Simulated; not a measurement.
# Structure optimisation: nickel, dhcp

Theory: DFT, RPBE, plane waves (420 eV) with PAW, scalar-relativistic. (PAW data from PBE, frozen cores regenerated.)

k-point mesh 14×14×4, Fermi-Dirac smearing 0.05 eV, starting moments 0.80 ×4 μB. Cell and atoms relax.

Starting structure:

```xyz
4
Lattice="2.4918 0.0000 0.0000 -1.2459 2.1579 0.0000 0.0000 0.0000 8.1381" Properties=species:S:1:pos:R:3 pbc="T T T"
Ni    0.0000    0.0000    0.0000
Ni    0.0000    0.0000    4.0690
Ni    0.0000    1.4386    2.0345
Ni    1.2459    0.7193    6.1036
```

Q: The pressure at the start is 5.1 GPa. By how much does the volume change?

A: From 10.94 to 11.24 Å³ per atom, 2.7 %. The final cell has a = 2.513 Å, c = 8.223 Å (c/a = 3.273).

Q: How much energy does the relaxation gain?

A: 4.6 meV per atom.

Q: Which magnetic state does it end in?

A: ferromagnetic, net 0.68 μB per atom; moments 0.72 ×2, 0.71 ×2 μB.

Cost: the RPBE relaxation behind this (4 atoms in its input) took 54 s (wall time) on 2 threads (processor not recorded). The program was a development build.
